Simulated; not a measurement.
Relaxing an invented SnBi4Te structure

These are results of DFT PBE, scalar-relativistic, plane waves, PAW, not measurements. Cutoff 420 eV, Gaussian smearing, Γ-centred meshes. Cell and atoms relax first on a coarse mesh, the cell is then made exact in the group found at 0.06 to 0.08 Å, and last on a converged mesh; the steps can't lower the symmetry of their start. No spin polarisation.

The guess for SnBi4Te was proposed by analogy with related compounds (P3m1, No. 156). Its size is a guess.

```
Sn Bi Te
1.0
     4.42000    0.00000    0.00000
    -2.21000    3.82783    0.00000
     0.00000    0.00000   11.20000
Sn Bi Te
1 4 1
Cartesian
  0.0000 2.5519 4.8496
  0.0000 0.0000 8.5792
  0.0000 2.5519 10.0912
  2.2100 1.2759 1.1088
  0.0000 0.0000 2.6208
  2.2100 1.2759 6.3504
```

Formation energies are uncorrected and refer to the elements' standard structures at the same level. The references include grey tin.

**Question.** What does it relax into?

**Answer.** The symmetry stays P3m1 (No. 156). The volume per atom grows by 14.0 %, from 31.6 to 36.0 Å³. The shortest distance goes from 2.96 Å (Sn–Te) to 3.04 Å (Sn–Te). Conventional cell: a = 4.539 Å, c = 12.112 Å. Sn is surrounded by 3 Te at 3.04 Å and 3 Bi at 3.48 Å; Bi on its first site has 3 Bi at 3.09 Å and 3 Te at 3.64 Å; around Bi on its second site lie 3 Bi at 3.09 Å and 3 Bi at 3.61 Å; Bi on its third site has 3 Bi at 3.09 Å and 3 Bi at 3.61 Å; Te is surrounded by 3 Sn at 3.04 Å and 3 Bi at 3.64 Å; 1 more site not described.

Space group P3m1 (No. 156). a = 4.539 Å, b = 4.539 Å, c = 12.112 Å, α = 90.00°, β = 90.00°, γ = 120.00°
```json
{"atom": "Sn", "site": "1b", "symmetry": "3m.", "x": "0.3333", "y": "0.6667", "z": "0.4302"}
{"atom": "Bi", "site": "1a", "symmetry": "3m.", "x": "0.0000", "y": "0.0000", "z": "0.7652"}
{"atom": "Bi", "site": "1b", "symmetry": "3m.", "x": "0.3333", "y": "0.6667", "z": "0.9010"}
{"atom": "Bi", "site": "1c", "symmetry": "3m.", "x": "0.6667", "y": "0.3333", "z": "0.1055"}
{"atom": "Bi", "site": "1a", "symmetry": "3m.", "x": "0.0000", "y": "0.0000", "z": "0.2414"}
{"atom": "Te", "site": "1c", "symmetry": "3m.", "x": "0.6667", "y": "0.3333", "z": "0.5567"}
```

**Question.** How does it come out in energy, and is it a metal?

**Answer.** The formation energy is −0.08 eV/atom and the gap on the 12×12×4 mesh of the 6-atom cell is 0 eV (the bands overlap slightly).

It lies below the elements, which doesn't yet make it stable against other compounds or structures.

The last run used Gaussian smearing of 0.01 eV. These runs have no spin–orbit coupling, which can matter for Bi and Te. The zero gap may come from the functional, which often closes small gaps, or the cell may be a true semimetal. The reference form of Te is held partly by dispersion forces, which this level lacks. A structure relaxed within its symmetry needn't be a true minimum.

Run times: of two of the runs behind this (PBE cell relaxation; inputs of 6 atoms), the shorter took 54 s of wall time and the longer 9.7 min, on one thread of Intel Xeon Platinum 8259CL (Skylake/Cascade Lake). Launch command: `dft run input.yaml --threads 1 --pin off --max-ram 2560MiB --backend cpu --events-out ev --progress --plain --runs-dir out`. The hosts were shared, and the program was a development build.
